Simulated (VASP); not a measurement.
# InAs (F-43m) in VASP: a series of runs, part 2 of 2

VASP 6.6.1.

## (4) Relaxation of cell and atoms, PBE

INCAR

```
PREC = Accurate
ENCUT = 600
EDIFF = 1E-6
ISMEAR = 0
SIGMA = 0.03
LREAL = F
LASPH = T
NELM = 80
ALGO = Normal
ISIF = 3
LWAVE = F
LCHARG = F
GGA = PE
IBRION = 2
NSW = 90
EDIFFG = -0.01
```

KPOINTS

```
regular mesh
0
Gamma
  10 10 10
```

POSCAR

```
InAs
1.0
    0.0000000000      3.0180000000      3.0180000000
    3.0180000000      0.0000000000      3.0180000000
    3.0180000000      3.0180000000      0.0000000000
In As
1 1
Direct
    0.0000000000      0.0000000000      0.0000000000
    0.2500000000      0.2500000000      0.2500000000
```

Potentials or basis: VASP PAW PBE potentials, release 64 (In_d, As).

Launch:

```bash
$ cat potpaw_PBE.64/In_d/POTCAR potpaw_PBE.64/As/POTCAR > POTCAR
$ mpirun -np 1 vasp_std > vasp.out
```

OUTCAR:

```text
PREC = Accurate
   ENCUT = 600
   EDIFF = 1E-6
   ISMEAR = 0
   LREAL = F
   LASPH = T
   NELM = 80
   ISIF = 3
   GGA = PE
   IBRION = 2
   NSW = 90
   EDIFFG = -0.01

 ion  position               nearest neighbor table
   1  0.000  0.000  0.000-   2 2.61   2 2.61   2 2.61   2 2.61
   2  0.250  0.250  0.250-   1 2.61   1 2.61   1 2.61   1 2.61

  LATTYP: Found a face centered cubic cell.
 ALAT       =     6.0360000000

  Lattice vectors:

 A1 = (   0.0000000000,   3.0180000000,   3.0180000000)
 A2 = (   3.0180000000,   0.0000000000,   3.0180000000)
 A3 = (   3.0180000000,   3.0180000000,   0.0000000000)

Analysis of symmetry for initial positions (statically):
=====================================================================
 Subroutine PRICEL returns:
 Original cell was already a primitive cell.

 Routine SETGRP: Setting up the symmetry group for a
 face centered cubic supercell.

 Subroutine GETGRP returns: Found 24 space group operations
 (whereof 24 operations were pure point group operations)
 out of a pool of 48 trial point group operations.

The static configuration has the point symmetry T_d .

Analysis of symmetry for dynamics (positions and initial velocities):
=====================================================================
 Subroutine PRICEL returns:
 Original cell was already a primitive cell.

 Routine SETGRP: Setting up the symmetry group for a
 face centered cubic supercell.

 Subroutine GETGRP returns: Found 24 space group operations
 (whereof 24 operations were pure point group operations)
 out of a pool of 48 trial point group operations.

The dynamic configuration has the point symmetry T_d .

 Subroutine INISYM returns: Found 24 space group operations
 (whereof 24 operations are pure point group operations),
 and found     1 'primitive' translations

----------------------------------------------------------------------------------------

                                     Primitive cell

  volume of cell :      54.9778

  direct lattice vectors                    reciprocal lattice vectors
     0.000000000  3.018000000  3.018000000    -0.165672631  0.165672631  0.165672631
     3.018000000  0.000000000  3.018000000     0.165672631 -0.165672631  0.165672631
     3.018000000  3.018000000  0.000000000     0.165672631  0.165672631 -0.165672631

  length of vectors
     4.268096531  4.268096531  4.268096531     0.286953414  0.286953414  0.286953414

  position of ions in fractional coordinates (direct lattice)
     0.000000000  0.000000000  0.000000000
     0.250000000  0.250000000  0.250000000

  ion indices of the primitive-cell ions
   primitive index   ion index
                 1           1
                 2           2

----------------------------------------------------------------------------------------

 KPOINTS: regular mesh

Automatic generation of k-mesh.
 Grid dimensions read from file:
 generate k-points for:   10   10   10

 Generating k-lattice:

  Cartesian coordinates                     Fractional coordinates (reciprocal lattice)
    -0.016567263  0.016567263  0.016567263     0.100000000  0.000000000  0.000000000
     0.016567263 -0.016567263  0.016567263     0.000000000  0.100000000  0.000000000
     0.016567263  0.016567263 -0.016567263     0.000000000  0.000000000  0.100000000

  Length of vectors
     0.028695341  0.028695341  0.028695341

  Shift w.r.t. Gamma in fractional coordinates (k-lattice)
     0.000000000  0.000000000  0.000000000

 Subroutine IBZKPT returns following result:
 ===========================================

 Found     47 irreducible k-points:

 Following reciprocal coordinates:
            Coordinates               Weight
  0.000000  0.000000  0.000000      1.000000
  0.100000  0.000000  0.000000      8.000000
  0.200000  0.000000  0.000000      8.000000
  0.300000  0.000000  0.000000      8.000000
  0.400000  0.000000  0.000000      8.000000
  0.500000  0.000000  0.000000      4.000000
[... 16 lines left out ...]
  0.300000  0.300000  0.000000      6.000000
  0.400000  0.300000  0.000000     24.000000
 [... further k-points ...]
   k-points           NKPTS =     47   k-points in BZ     NKDIM =     47   number of bands    NBANDS=     13
   number of dos      NEDOS =    301   number of ions     NIONS =      2
   total plane-waves  NPLWV =  46656
   dimension x,y,z NGX =    36 NGY =   36 NGZ =   36
   dimension x,y,z NGXF=    72 NGYF=   72 NGZF=   72
   ions per type =               1   1
   NGX,Y,Z   is equivalent  to a cutoff of  14.02, 14.02, 14.02 a.u.
   NGXF,Y,Z  is equivalent  to a cutoff of  28.04, 28.04, 28.04 a.u.
 SYSTEM =  unknown system
   PREC   = accura    normal or accurate (medium, high low for compatibility)
   ISTART =      0    job   : 0-new  1-cont  2-samecut
   ICHARG =      2    charge: 1-file 2-atom 10-const
   ISPIN  =      1    spin polarized calculation?
   LNONCOLLINEAR =      F non collinear calculations
   LSORBIT =      F    spin-orbit coupling
   LASPH  =      T    aspherical Exc in radial PAW
   ENCUT  =  600.0 eV  44.10 Ry    6.64 a.u.   8.52  8.52  8.52*2*pi/ulx,y,z
   NELM   =     80;   NELMIN=  2; NELMDL= -5     # of ELM steps
   EDIFF  = 0.1E-05   stopping-criterion for ELM
   LREAL  =      F    real-space projection
   EDIFFG = -.1E-01   stopping-criterion for IOM
   NSW    =     90    number of steps for IOM
   IBRION =      2    ionic relax: 0-MD 1-quasi-New 2-CG
   NFREE  =      1    steps in history (QN), initial steepest desc. (CG)
   ISIF   =      3    stress and relaxation
   ISYM   =      2    0-nonsym 1-usesym 2-fastsym
   POTIM  = 0.5000    time-step for ionic-motion
   TEBEG  =    0.0;   TEEND  =   0.0 temperature during run
   PSTRESS=    0.0 pullay stress
   NELECT =      18.0000    total number of electrons
   NUPDOWN=      -1.0000    fix difference up-down
   EMIN   =  10.00;   EMAX   =-10.00  energy-range for DOS
   EFERMI =   0.00;   METHOD = LEGACY
   ISMEAR =     0;   SIGMA  =   0.03  broadening in eV -4-tet -1-fermi 0-gaus
   EFERMI_NEDOS =   21; number of points for ismear=-14 and -15
   IALGO  =     38    algorithm
   IMIX   =      4    mixing-type and parameters
     AMIX     =   0.40;   BMIX     =  1.00
     AMIX_MAG =   1.60;   BMIX_MAG =  1.00
  volume/ion in A,a.u.               =      27.49       185.50
  Fermi-wavevector in a.u.,A,eV,Ry     =   1.128331  2.132236 17.321990  1.273130
  Thomas-Fermi vector in A             =   2.265020
   LORBIT       =      0    0 simple, 1 ext, 2 COOP (PROOUT), +10 PAW based schemes
   GGA     = PE    functional components
   LHFCALC =     F    Hartree Fock is set to
   AEXX    =    0.0000 exact exchange contribution
   IVDW    =     0    specifies the selected vdW correction
   LEPSILON=     F    determine dielectric tensor
   LRPA    =     F    only Hartree local field effects (RPA)
 conjugate gradient relaxation of ions
 non-spin polarized calculation
 Gauss-broadening in eV      SIGMA  =   0.03
  energy-cutoff  :      600.00
  volume of cell :       54.98
 maximum number of plane-waves:      1854
 NGX is ok and might be reduce to    36
   NGX = 17   NGY = 17   NGZ = 17

--------------------------------------- Ionic step        1  -------------------------------------------

 number of electron      18.0000003 magnetization

 Free energy of the ion-electron system (eV)
  ---------------------------------------------------
  ext. energy  EPLUGINS =         0.00000000
  ---------------------------------------------------
  free energy    TOTEN  =        -7.66432656 eV

  energy without entropy =       -7.66428028  energy(sigma->0) =       -7.66430342

 E-fermi :   4.5720     XC(G=0):  -9.1171

 val. band max:        4.5628858329   @ k =   0.0000   0.0000   0.0000
 cond. band min:       5.5303096809   @ k =   0.1000   0.0000   0.0000
 fundamental gap:      0.9674238480
 Fermi energy:         4.5720228710

 k-point     1 :       0.0000    0.0000    0.0000
  band No.  band energies     occupation
      1      -9.8397      2.00000
      2      -9.8397      2.00000
      3      -9.8397      2.00000
      4      -9.7115      2.00000
      5      -9.7115      2.00000
      6      -7.3339      2.00000
      7       4.3956      2.00000
      8       4.5629      1.33333
      9       4.5629      1.33333
     10       4.5629      1.33333
     11       8.4732      0.00000
     12       8.4732      0.00000
     13       8.4732      0.00000
[... 437 lines left out ...]
  energy  without entropy=       -7.7097951898  energy(sigma->0) =       -7.70981833

--------------------------------------- Ionic step        3  -------------------------------------------

 number of electron      17.9999997 magnetization

 Free energy of the ion-electron system (eV)
  ---------------------------------------------------
  ext. energy  EPLUGINS =         0.00000000
  ---------------------------------------------------
  free energy    TOTEN  =        -7.71858625 eV

  energy without entropy =       -7.71853997  energy(sigma->0) =       -7.71856311

 E-fermi :   3.8424     XC(G=0):  -8.7922

 val. band max:        3.8332576447   @ k =   0.0000   0.0000   0.0000
 cond. band min:       4.5767221508   @ k =   0.1000   0.0000   0.0000
 fundamental gap:      0.7434645061
 Fermi energy:         3.8423946651

 k-point     1 :       0.0000    0.0000    0.0000
  band No.  band energies     occupation
      1     -10.4331      2.00000
      2     -10.4331      2.00000
      3     -10.4331      2.00000
      4     -10.3335      2.00000
      5     -10.3335      2.00000
      6      -7.6033      2.00000
      7       3.2866      2.00000
      8       3.8333      1.33334
      9       3.8333      1.33333
     10       3.8333      1.33333
     11       7.7058      0.00000
     12       7.7058      0.00000
     13       7.7058      0.00000
[... 397 lines left out ...]
  FREE ENERGIE OF THE ION-ELECTRON SYSTEM (eV)
  ---------------------------------------------------
  free  energy   TOTEN  =        -7.7185862485 eV

  energy  without entropy=       -7.7185399697  energy(sigma->0) =       -7.71856311

 reached required accuracy - stopping structural energy minimisation
```

Run time: 2.2 min. Hardware: 1 thread of Intel Xeon Platinum 8375C at 2.90GHz (Ice Lake), shared host; peak memory 0.23 GiB.

What came out:

```yaml
Free_energy: -7.7186 eV
Relaxed_volume: 29.62 Å³/atom
Relaxed_cell: a = 4.376 Å, b = 4.376 Å, c = 4.376 Å, α = 60.00°, β = 60.00°, γ = 60.00°
Space_group_after_relaxing_to_0.05_Å: F-43m (No. 216)
Energy_gained_by_relaxing: 27.1 meV/atom
Ionic_steps: 3
Pressure_after_relaxing: 0.0 GPa
Band_gap_on_the_k_mesh: none (metal or under the smearing width)
```

Step by step:
| step | energy change (eV) | largest force (eV/Å) | pressure (GPa) | volume (Å³) |
| --- | --- | --- | --- | --- |
| 1 | 0.0000 | 0.0000 | 4.37 | 54.98 |
| 2 | -0.0455 | 0.0000 | -1.45 | 61.16 |
| 3 | -0.0543 | 0.0000 | 0.03 | 59.24 |

Final structure:
```cif
data_structure
_symmetry_space_group_name_H-M 'P 1'
_symmetry_Int_Tables_number 1
_cell_length_a 4.3758
_cell_length_b 4.3758
_cell_length_c 4.3758
_cell_angle_alpha 60.000
_cell_angle_beta 60.000
_cell_angle_gamma 60.000
_cell_volume 59.24
loop_
_atom_site_label
_atom_site_type_symbol
_atom_site_fract_x
_atom_site_fract_y
_atom_site_fract_z
_atom_site_occupancy
In1 In 0.00000 0.00000 0.00000 1
As1 As 0.25000 0.25000 0.25000 1
```

Caveat: this crystal is a semiconductor, whose small gap the functional closes, so the metal is an error of the method.

## (5) Relaxation of cell and atoms, PBE

This run uses another cell than the first one, of 29.62 Å³/atom, 1.078 times its volume.

Changes to INCAR since step 4:

```diff
@@ -2,3 +2,3 @@
 ENCUT = 600
-EDIFF = 1E-6
+EDIFF = 1E-7
 ISMEAR = 0
@@ -15,2 +15,2 @@
 NSW = 90
-EDIFFG = -0.01
+EDIFFG = -0.005
```

KPOINTS is that of step 4.

POSCAR

```
InAs                                    
1.0
    0.0000000000      3.0941320029      3.0941320029
    3.0941320029      0.0000000000      3.0941320029
    3.0941320029      3.0941320029     -0.0000000000
  In              As            
     1     1
Direct
     0.0000000000000000    0.0000000000000000    0.0000000000000000
     0.2500000000000000    0.2500000000000000    0.2500000000000000
```

Launch:

```bash
$ cat potpaw_PBE.64/In_d/POTCAR potpaw_PBE.64/As/POTCAR > POTCAR
$ mpirun -np 1 vasp_std > vasp.out
```

Run time: 70 s. Hardware: 1 thread of Intel Xeon Platinum 8375C at 2.90GHz (Ice Lake), shared host; peak memory 0.23 GiB.

It converged, with:

- Free energy: -7.7190 eV
- Pressure after relaxing: 0.0 GPa
- Band gap on the k mesh: none (metal or under the smearing width)

Final structure:
```
In As
1.0
     0.00000    3.09413    3.09413
     3.09413    0.00000    3.09413
     3.09413    3.09413    0.00000
In As
1 1
Direct
  0.00000 0.00000 0.00000
  0.25000 0.25000 0.25000
```

Levels at points of the mesh, in eV from the Fermi level:
| k point | band 5 | band 6 | band 7 | band 8 | band 9 | band 10 | band 11 | band 12 | band 13 |
| --- | --- | --- | --- | --- | --- | --- | --- | --- | --- |
| (0.00, 0.00, 0.00) | -14.18 | -11.45 | -0.56 | -0.01 | -0.01 | -0.01 | 3.86 | 3.86 | 3.86 |
| (0.50, 0.00, 0.00) | -14.17 | -10.18 | -5.44 | -0.90 | -0.90 | 0.80 | 4.62 | 4.62 | 6.74 |
| (0.50, 0.50, 0.00) | -14.16 | -9.71 | -5.56 | -2.11 | -2.11 | 1.65 | 2.03 | 8.74 | 8.78 |

Caveat: the relaxation stopped at its first step, so nothing moved; this crystal is a semiconductor, whose small gap the functional closes, so the metal is an error of the method.
